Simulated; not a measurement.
**Mg₂Zn₃S₅: competing structures**

Method: DFT PBE, scalar-relativistic, plane waves, PAW. All cells share a 420 eV cutoff and Γ-centred k meshes spaced at most about 0.3 Å⁻¹ (2π included). No spin polarisation.

Energies over the elements count from the elements' standard structures at the same level, with no fitted energy shifts.

All energies are static (0 K, no zero-point motion). Larger cells and other orderings weren't all tried, so the list isn't exhaustive. Kohn–Sham gaps at this level usually fall short of measured ones. The reference form of S is held partly by dispersion forces, which this level lacks.

Invented guesses were relaxed alike, and ends that match in structure were merged. ΔE counts from the first row. Coordination counts S atoms around Mg and Zn (those within 1.25 times the shortest such distance or 1.15 times the sum of covalent radii, 1.27 where that leaves under three). The ends were matched against large subsets of the Crystallography Open Database and the Materials Project, so a missing match doesn't prove that a structure is unreported.

```
#                            reached from  type and space group  atoms  Å³/atom  coordination  ΔE (meV/atom)  gap on mesh (eV)  in databases
1  Mg and Zn ordered on zinc blende sites       I-4m2 (No. 119)     10     21.3    Mg 4, Zn 4              0              2.43      no match
2    Mg and Zn ordered on rock salt sites      I4/mmm (No. 139)     10     17.1    Mg 6, Zn 6            182              0.38      no match
3    Mg and Zn ordered on rock salt sites        R-3m (No. 166)     10     17.1    Mg 6, Zn 6            188              0.79      no match
```

The lowest: Space group I-4m2 (No. 119), tetragonal, a = 3.916 Å, c = 27.799 Å. Mg has 4 S at 2.45 Å; Zn on a site of symmetry 2mm has 4 S at 2.37 Å; around Zn on a site of symmetry -4m2 lie 4 S at 2.37 Å; S on a site of symmetry -4m2 has 4 Zn at 2.37 Å; S on a site of symmetry 2mm has 2 Zn at 2.37 Å and 2 Mg at 2.45 Å; 1 more site not described. Its energy over the elements is −1.055 eV/atom. Whether it is stable depends on the other phases of the system, which aren't compared here. An observed structure of this formula, if there is one, may be missing.

```cif
data_structure
_symmetry_space_group_name_H-M 'P 1'
_symmetry_Int_Tables_number 1
_cell_length_a 14.1728
_cell_length_b 14.1728
_cell_length_c 14.1728
_cell_angle_alpha 164.117
_cell_angle_beta 164.117
_cell_angle_gamma 22.535
_cell_volume 213.17
loop_
_atom_site_label
_atom_site_type_symbol
_atom_site_fract_x
_atom_site_fract_y
_atom_site_fract_z
_atom_site_occupancy
Mg1 Mg 0.60103 0.60103 0.00000 1
Mg2 Mg 0.39897 0.39897 0.00000 1
Zn1 Zn 0.20203 0.20203 0.00000 1
Zn2 Zn 0.79797 0.79797 0.00000 1
Zn3 Zn 0.00000 0.00000 0.00000 1
S1 S 0.25000 0.75000 0.50000 1
S2 S 0.84605 0.34605 0.50000 1
S3 S 0.45187 0.95187 0.50000 1
S4 S 0.04813 0.54813 0.50000 1
S5 S 0.65395 0.15395 0.50000 1
```

The second: Space group I4/mmm (No. 139), tetragonal, a = 3.647 Å, c = 25.765 Å. Around Mg lie 6 S at 2.58–2.66 Å; Zn on a site of symmetry 4mm has 6 S at 2.53–2.58 Å; around Zn on a site of symmetry 4/mmm lie 6 S at 2.51–2.58 Å; around S on a site of symmetry 4mm lie 5 Mg at 2.58–2.66 Å and 1 Zn at 2.58 Å; 2 more sites not described. Counting S atoms around Mg and Zn, the first has Mg 4, Zn 4 and the second has Mg 6, Zn 6. Shaken at random and relaxed again, row 1 came back. Cells without such a test can be saddle points.

```xyz
10
Lattice="-1.8236 1.8236 12.8824 1.8236 -1.8236 12.8824 1.8236 1.8236 -12.8824" Properties=species:S:1:pos:R:3 pbc="T T T"
Mg    0.0000    0.0000    5.1165
Mg    0.0000    0.0000   20.6482
Zn    0.0000    0.0000   15.4118
Zn    0.0000    0.0000   10.3530
Zn    0.0000    0.0000    0.0000
S     0.0000    0.0000   17.9932
S     0.0000    0.0000    7.7715
S     0.0000    0.0000   23.2534
S     0.0000    0.0000   12.8824
S     0.0000    0.0000    2.5113
```

Some structure types and database cells were kept out of the candidates from the start, so a known form may be missing.
